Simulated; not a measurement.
Relaxed sheet of YbSi2:

```yaml
crystal:
  lattice:
    - [3.78077, 0.00000, 0.00000]
    - [-1.89039, 3.27424, 0.00000]
    - [0.00000, 0.00000, 30.00000]
  periodic: [true, true, false]
  atoms:
    - { symbol: Yb, position: [0.00000, 0.00000, 0.57535] }
    - { symbol: Si, position: [0.33333, 0.66667, 0.50902] }
    - { symbol: Si, position: [0.66667, 0.33333, 0.48229] }
```

All numbers below come from DFT PBE+D3(BJ), scalar-relativistic, plane waves, PAW. Plane waves to 420 eV, a k mesh through Γ of 12×12×1 on the computed 3-atom cell and Gaussian smearing (0.02 eV); no spin polarisation. No periodic images along c.

Atoms relax at each strain; gaps are the least on the k mesh and, where one was run, the band path; stress is positive in compression. Unstrained, the thickness is 2.792 Å; its gap was read on the k mesh alone and doesn't compare with the rows, so it is left out.

Under strain along x (y held):

```csv
strain (%),ΔE (meV/cell),σxx (N/m),σyy (N/m),gap,thickness (Å)
-2,12.1,1.60,0.41,0.28 eV,2.815
+2,?,?,?,?,?
+5,65.5,-3.18,-0.94,0.22 eV,2.732
```

Task: Fill in the missing row.

Result: ΔE (meV/cell): 11.2, σxx (N/m): -1.42, σyy (N/m): -0.39, gap: 0.27 eV, thickness (Å): 2.769.

Spin-orbit coupling is left out, which matters for the bands of heavy elements. Without a Hubbard U the f levels lie too near the Fermi level, so gaps, band edges and the localisation of f electrons are unreliable. The sheet is a generated trial structure of the MX2ene type, which may not exist. Gaps are read on the k points sampled, so a band crossing between them can be missed.

The stresses at ±2 % give C11 = 76 N/m along the strain and C12 = 20 N/m across it. The energy's curvature, (ΔE₊ + ΔE₋)/(ε²·A) with A = 12.38 Å², gives 75 N/m for C11.

Wall time of the runs with 3 atoms in the input, where recorded: PBE+D3(BJ) cell relaxation, 52 s; PBE+D3(BJ) relaxation (3 runs), 76 to 88 s each. They ran on 2 threads of Intel Xeon Platinum 8488C (Sapphire Rapids). Launch command: `dft run input.yaml --threads 2 --pin off --max-ram 5632MiB --backend cpu --events-out ev --progress --plain --runs-dir out`. Each time covers all that its run computed. The hosts were shared, so the times are rough. The program was a development build.
